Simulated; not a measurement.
All numbers below come from DFT PBE, scalar-relativistic, plane waves, PAW. All cells share a 420 eV cutoff and Γ-centred k meshes spaced about 0.3 Å⁻¹ or finer (0.25 for metals, 2π included). No spin polarisation.

All energies are static (0 K, no zero-point motion).

Compare these two cells of K3Li3P2, each relaxed at this level.

A.

```
CELL_PARAMETERS angstrom
3.89391 2.24815 4.94897
-3.89391 2.24815 4.94897
0.00000 -4.49630 4.94897
ATOMIC_POSITIONS crystal
K 0.32264 0.67736 0.00000
K 0.00000 0.32264 0.67736
K 0.67736 0.00000 0.32264
Li 0.08081 0.91919 0.50000
Li 0.50000 0.08081 0.91919
Li 0.91919 0.50000 0.08081
P 0.18956 0.18956 0.18956
P 0.81044 0.81044 0.81044
```

B.

```
CELL_PARAMETERS angstrom
2.18929 1.26399 14.73852
-2.18929 1.26399 14.73852
0.00000 -2.52797 14.73852
ATOMIC_POSITIONS crystal
K 0.21480 0.21480 0.21480
K 0.75287 0.75287 0.75287
K 0.65668 0.65668 0.65668
Li 0.14663 0.14663 0.14663
Li 0.82865 0.82865 0.82865
Li 0.37091 0.37091 0.37091
P 0.03635 0.03635 0.03635
P 0.49311 0.49311 0.49311
```

Task: Which is lower in energy, and by how much?

Result: B is lower, by 31 meV/atom. A has space group R32 (No. 155), 32.5 Å³/atom and a gap of 0.53 eV on its mesh; B has space group R3m (No. 160), 30.6 Å³/atom and no gap. Counting K or Li atoms around P (for each partner element, those within 1.25 times its shortest distance or 1.15 times the sum of covalent radii, where it is the nearest in units of that sum or under 1.3; a plus sign parts groups by distance over the sum of covalent radii; a slash parts the counts of unlike sites), A has P 9 and B has P 9/9+3. The denser one is the lower, and pressure would at first widen the difference. In A, around K lie 2 Li at 3.11 Å, 2 P at 3.39 Å, 2 P at 3.77 Å, 4 Li at 3.84–3.94 Å and 6 K at 4.35–4.57 Å; Li is surrounded by 2 P at 2.36 Å and 2 K at 3.11 Å; P is surrounded by 3 Li at 2.36 Å, 3 K at 3.39 Å and 3 K at 3.77 Å. In B, K on its first site has 1 Li at 3.01 Å, 3 Li at 3.44 Å, 3 P at 3.51 Å and 6 K at 4.38 Å; Li on its first site is surrounded by 3 P at 2.59 Å, 3 Li at 2.62 Å, 1 K at 3.01 Å and 3 K at 3.68 Å; P on its first site has 3 Li at 2.53 Å and 6 K at 3.25–3.35 Å; 5 more sites not described. Both come from trial cells of a structure search, whose lowest cell (R-3m, 27.0 Å³/atom) lies 42 meV/atom below the lower of the two.

Kohn–Sham gaps at this level usually fall short of measured ones. With atoms moved at random, A came back. B had no clear such test and can be a saddle point. Some types were kept out of the candidates beforehand, so the set may lack a known form.

Time and hardware: 3 of the runs behind this (PBE cell relaxation; inputs of 8 atoms) needed 48 s to 6.3 min of wall time each, on one thread of Arm Neoverse V2. Launch command: `dft run input.yaml --threads 1 --pin off --max-ram 2560MiB --backend cpu --events-out ev --progress --plain --runs-dir out`. The hosts were shared, and the program was a development build.
